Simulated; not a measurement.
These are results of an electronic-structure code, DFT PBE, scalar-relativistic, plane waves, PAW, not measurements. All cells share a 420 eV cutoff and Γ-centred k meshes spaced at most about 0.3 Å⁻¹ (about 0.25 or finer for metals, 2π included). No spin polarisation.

All energies are static (0 K, no zero-point motion).

**Question.** Order these relaxed structures of NbTe6Mo2 by energy, lowest first, with the energy over the lowest of them.
A.

```
Nb Te Mo
1.0
     3.08727    1.78243    7.99082
    -3.08727    1.78243    7.99082
     0.00000   -3.56487    7.99082
Nb Te Mo
1 6 2
Direct
  0.00000 0.00000 0.00000
  0.58528 0.26005 0.92279
  0.26005 0.92279 0.58528
  0.92279 0.58528 0.26005
  0.07721 0.41472 0.73995
  0.73995 0.07721 0.41472
  0.41472 0.73995 0.07721
  0.66664 0.66664 0.66664
  0.33336 0.33336 0.33336
```

B.

```
Nb Te Mo
1.0
     3.56492    0.00000    0.00000
    -1.78246    3.08731    0.00000
     0.00000    0.00000   23.50565
Nb Te Mo
1 6 2
Direct
  0.00000 0.00000 0.00000
  0.66667 0.33333 0.25807
  0.66667 0.33333 0.58593
  0.66667 0.33333 0.91907
  0.33333 0.66667 0.08092
  0.33333 0.66667 0.41407
  0.33333 0.66667 0.74193
  0.00000 0.00000 0.33608
  0.00000 0.00000 0.66392
```

**Answer.** A (0 meV/atom), B (19 meV/atom). Forms: A R-3; B P-3m1. Counting Te atoms around Mo and Nb (those within 1.25 times the shortest such distance or 1.15 times the sum of covalent radii): A has Nb 6, Mo 6; B has Nb 6, Mo 6. Both come from invented guesses.

The k mesh leaves some 4 meV/atom of noise in the energy of each metallic cell. No dispersion correction is applied, so the spacing and binding between layers, chains or molecules are poorly described (R-3, P-3m1), and this can change margins and order among such cells. Spin–orbit coupling, which can matter for Te, is left out. Cells relaxed within their symmetry can be saddle points. Some structure types and database cells were kept out of the candidates from the start, so a known form may be missing.
